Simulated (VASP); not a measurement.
Set up this calculation in VASP 6.6.1, as the native input.

- Task: single point
- Functional: PBE
- Dispersion: D3(BJ)
- Potentials or basis: VASP PAW PBE potentials, release 64 (Zn, O)
- Cutoff: 520 eV
- k mesh: 9 × 9 × 1
- Occupations: gaussian, width 0.05 eV
- Spin: no spin polarisation
- Dipole correction: yes
- Further INCAR settings: ALGO = Normal; EDIFF = 1e-06; NBANDS = 26

The structure of ZnO lies in POSCAR:

```
ZnO
1.0
    3.2707357444      0.0000000000      0.0000000000
   -1.6353678722      2.8325402437      0.0000000000
    0.0000000000      0.0000000000     17.5000000000
Zn O
2 2
Direct
    0.3333333333      0.6666666667      0.2571428571
    0.3333333333      1.1666666667      0.4771428571
    0.6666666667      0.3333333333      0.2571428571
    0.0000000000      1.5000000000      0.4771428571
```

The cell was built by a generator and needn't be a form met in nature.

The cell isn't the ideal one: upper layer slid by (0/6, 3/6) of the cell.

These files were run (other wordings do the same):

INCAR

```
ALGO = Normal ; DIPOL = 0.5 0.5 0.367
EDIFF = 1E-6 ; ENCUT = 520
GGA = PE ; IDIPOL = 3
ISIF = 2 ; ISMEAR = 0
IVDW = 12 ; LASPH = T
LCHARG = T ; LDIPOL = T
LELF = T ; LREAL = F
LVACPOTAV = T ; LVHAR = T
LWAVE = F ; NBANDS = 26
NELM = 100 ; PREC = Accurate
SIGMA = 0.05
```

KPOINTS

```
k-points
0
Gamma
  9 9 1
```

Potentials or basis: VASP PAW PBE potentials, release 64 (Zn, O).

The run is started by

```console
$ cat potpaw_PBE.64/Zn/POTCAR potpaw_PBE.64/O/POTCAR > POTCAR
$ mpirun -np 1 vasp_std > vasp.out
```

Results of the run:

The largest force is 0.092 eV/Å, the band gap on the k mesh is 1.30 eV, direct and the dispersion energy per atom is -0.110 eV. The ionisation potential of the upper face is 5.17 eV.

Wall time 99 s on 1 thread of Intel(R) Xeon(R) Platinum 8488C (Sapphire Rapids), on a shared host, peak memory 0.32 GiB.
